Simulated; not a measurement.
A strain series on BAs (wurtzite): uniaxial along x, other directions held

BAs built on the wurtzite prototype, relaxed with r2SCAN in a plane-wave code, then strained (uniaxial along x, other directions held; changes of length per length, axes as in the cell below) with the atoms relaxed again within the symmetry that is left. The symmetry is P6_3mc (No. 186, hexagonal); a = 3.365 Å, c = 5.575 Å in the conventional setting, 13.67 Å³ an atom. Around B lie 4 As at 2.07–2.09 Å; around As lie 4 B at 2.07–2.09 Å. (Calculated; spin-unpolarised; the phase may be known or hypothetical.)

```
CELL_PARAMETERS angstrom
3.36545 0.00000 0.00000
-1.68273 2.91457 0.00000
0.00000 0.00000 5.57518
ATOMIC_POSITIONS crystal
B 0.33333 0.66667 0.00043
B 0.66667 0.33333 0.50043
As 0.33333 0.66667 0.37457
As 0.66667 0.33333 0.87457
```

Gaps are the least over each mesh (PBE 12×12×6, r2SCAN 12×12×6, HSE06 6×6×4 when unstrained) and the special points, which keep their unstrained names; stress is the change from the unstrained cell, compression positive.

```tsv
strain (%)	gap, PBE (eV)	gap, r2SCAN (eV)	gap, HSE06 (eV)	edges, HSE06	stress along the strain, r2SCAN (GPa)	energy rise, r2SCAN (meV/atom)
-3.39	0.817	0.990	1.450	Γ → M	+13.02	18.2
0.0	1.138	1.327	1.783	Γ → M	0.00	0.0
+5.0	0.398	0.538	1.007	Γ → M	-14.66	33.0
+5.85	0.296	0.430	0.900	Γ → M	-16.67	44.4
```

Between zero and the nearest strains the slope of the HSE06 gap against strain is +0.098 eV per percent for negative and -0.155 for positive strain; it falls either way, as happens when edge states split or other valleys take over.

The runs are scalar-relativistic, without spin-orbit coupling.

The meshes of the hybrids are coarse, so their gaps aren't converged to the digits shown.

Wall-clock times with 4 atoms in the input: PBE single point (4 runs), 3.3 to 10 s each; r2SCAN single point (4 runs), 7.1 to 24 s each; HSE06 single point (4 runs), 34 to 74 s each. They ran on 2 to 4 threads (processor not recorded). Each time covers all that its run computed. The program was a development build.
